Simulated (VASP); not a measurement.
Wanted: the native input for a VASP 6.6.1 run.

* Task: single point
* Functional: PBE
* Potentials or basis: VASP PAW PBE potentials, release 64 (Mo_sv, S)
* Cutoff: 520 eV
* k mesh: 9 × 9 × 1
* Occupations: gaussian, width 0.01 eV
* Spin: no spin polarisation
* Dipole correction: yes
* Further INCAR settings: ALGO = Fast; EDIFF = 1e-06; NBANDS = 35

The structure of MoS2 lies in POSCAR:

```
MoS2
1.0
    3.1715647513      0.0000000000      0.0000000000
   -1.5857823756      2.7466556444      0.0000000000
    0.0000000000      0.0000000000     43.3800358432
Mo S
2 4
Direct
    0.3333333333      0.6666666667      0.2443412392
    0.0000000000      0.0000000000      0.4011169642
    0.6666666667      0.3333333333      0.2802091726
    0.6666666667      0.3333333333      0.2084735164
    0.6666666667      0.3333333333      0.4369846870
    0.6666666667      0.3333333333      0.3652490308
```

The cell was built by a generator and needn't be a form met in nature.

One way to write it, as run:

INCAR

```
  PREC = Accurate
  ENCUT = 520
  EDIFF = 1E-6
  ISMEAR = 0
  SIGMA = 0.01
  LREAL = False
  LASPH = True
  NELM = 100
  ALGO = Fast
  ISIF = 2
  LWAVE = False
  LCHARG = True
  LDIPOL = True
  IDIPOL = 3
  DIPOL = 0.5 0.5 0.323
  GGA = PE
  LELF = True
  LVHAR = True
  LVACPOTAV = True
  NBANDS = 35
```

KPOINTS

```
regular mesh
0
Gamma
  9 9 1
```

Potentials or basis: VASP PAW PBE potentials, release 64 (Mo_sv, S).

Launch:

```console
$ cat potpaw_PBE.64/Mo_sv/POTCAR potpaw_PBE.64/S/POTCAR > POTCAR
$ mpirun -np 1 vasp_std > vasp.out
```

Results of the run:

```json
{"Largest force": "0.199 eV/Å", "Band gap on the k mesh": "1.45 eV, indirect (least direct gap 1.71 eV)", "Ionisation potential of the upper face": "5.67 eV"}
```

Wall time 4.4 min on 1 thread of Intel(R) Xeon(R) Platinum 8488C (Sapphire Rapids), on a shared host, peak memory 0.51 GiB.
